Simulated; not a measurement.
**What a change of settings does: TiPt**

First run: DFT, PBE, all-electron LAPW, scalar-relativistic.

Command: `dft run input.yaml --threads 1 --pin off --max-ram 2048MiB --backend cpu --events-out ev --progress --plain --runs-dir out` It took 15 s on 1 thread of AMD EPYC 9R45 96-Core Processor (Zen 5), on a shared host, peak memory 0.46 GiB.

```yaml
crystal:
  lattice:
    - [2.5234160508, 0.0, 0.0]
    - [0.0, 2.5234160508, 0.0]
    - [0.0, 0.0, 2.5234160508]
  atoms:
    - { symbol: Ti, position: [0.5, 0.5, 0.5] }
    - { symbol: Pt, position: [0.0, 0.0, 0.0] }
kpoints:
  mp_grid: { grid: [11, 11, 11] }
  band_path:
    path:
      - [0.0, 0.0, 0.0]
      - [0.0, 0.5, 0.0]
      - [0.5, 0.5, 0.0]
      - [0.0, 0.0, 0.0]
      - [0.5, 0.5, 0.5]
      - [0.0, 0.5, 0.0]
      - [0.5, 0.5, 0.5]
      - [0.5, 0.5, 0.0]
    npoints: 6
scf:
  occupations: { method: fermi_dirac, width: 0.05 }
hamiltonian:
  xc: pbe
  pseudopotentials: { kind: all_electron, lapw: { basis_error: 0.001 } }
output:
  forces: true
  stress: true
  eigenvalues: true
  populations: true
```

The base volume is that of a database entry, with shape and atoms relaxed on PAW files at held volume, so it needn't be at zero pressure; the structure needn't be the stable phase, at rest or compressed.

This run: volume at 0.5 of the series' base cell.

It converges in 9 SCF iterations at a pressure of 551.0 GPa.

The input is then changed:

```diff
 kpoints:
-  mp_grid: { grid: [11, 11, 11] }
+  mp_grid: { grid: [9, 9, 9] }
   band_path:
```

Question: What does the second run give?

Answer: It converges in 9 SCF iterations at a pressure of 554.3 GPa, free energy +8.1 meV/atom against the first run's. Some of the changed settings are coarser than converged work would use.
